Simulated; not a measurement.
Computed with an electronic-structure code, DFT PBE, scalar-relativistic, plane waves, PAW. All cells share a 420 eV cutoff and Γ-centred k meshes spaced at most about 0.3 Å⁻¹ (about 0.25 or finer for metals, 2π included). Cells run with spin keep no moment; the others have no spin polarisation.

Each guess is relaxed in cell and atoms at zero pressure, on a coarse mesh first where it starts far from rest and then on a converged one. The steps can't lower the symmetry of the start, but it can rise. Energies are static (0 K, no zero-point motion).

Two unrelaxed guesses for Ag₃SnSe:

A.

```
CELL_PARAMETERS angstrom
4.87274 0.00000 0.00000
0.00000 4.87274 0.00000
0.00000 0.00000 4.87274
ATOMIC_POSITIONS crystal
Ag 0.50000 0.00000 0.00000
Ag 0.00000 0.50000 0.00000
Ag 0.00000 0.00000 0.50000
Sn 0.00000 0.00000 0.00000
Se 0.50000 0.50000 0.50000
```

B.

```
CELL_PARAMETERS angstrom
5.14016 0.00000 0.00000
-2.57008 4.45151 0.00000
0.00000 0.00000 6.19692
ATOMIC_POSITIONS crystal
Ag 0.50000 0.00000 0.50000
Ag 0.00000 0.50000 0.50000
Ag 0.50000 0.50000 0.50000
Sn 0.00000 0.00000 0.00000
Se 0.00000 0.00000 0.50000
```

Question: Which guess leads to the lower structure, and by how much?

Answer: B ends lower, by 258 meV/atom. A: Pm-3m at 23.1 Å³/atom → Pm-3m (antiperovskite type) at 28.4 Å³/atom; B: P6/mmm at 28.4 Å³/atom → P6/mmm at 31.4 Å³/atom. Counting Ag or Sn atoms around Se (for each partner element, those within 1.25 times its shortest distance or 1.15 times the sum of covalent radii, where it is the nearest in units of that sum or under 1.3; the shortest distance is added where it exceeds 1.18 times the sum of covalent radii), the end of A has Se 12 from 3.7 Å and the end of B has Se 8. End of A. Conventional cell: a = 5.220 Å. Ag is surrounded by 2 Sn at 2.61 Å, 4 Se at 3.69 Å and 8 Ag at 3.69 Å; around Sn lie 6 Ag at 2.61 Å; Se has 12 Ag at 3.69 Å. End of B. Conventional cell: a = 5.604 Å, c = 5.771 Å. Ag is surrounded by 4 Ag at 2.80 Å and 2 Se at 2.80 Å; Sn has 2 Se at 2.89 Å and 12 Ag at 4.02 Å; around Se lie 6 Ag at 2.80 Å and 2 Sn at 2.89 Å.

Ends held by symmetry can be saddle points. Neither end is the lowest form computed: that has space group P4mm (No. 99) and lies 0.38 eV/atom below the better end. Even the lowest of the cells shown lies +0.46 eV/atom against the elements. A magnetic state wasn't ruled out in cells without spin, among them P6/mmm. Some types were kept out of the candidates beforehand, so the set may lack a known form.
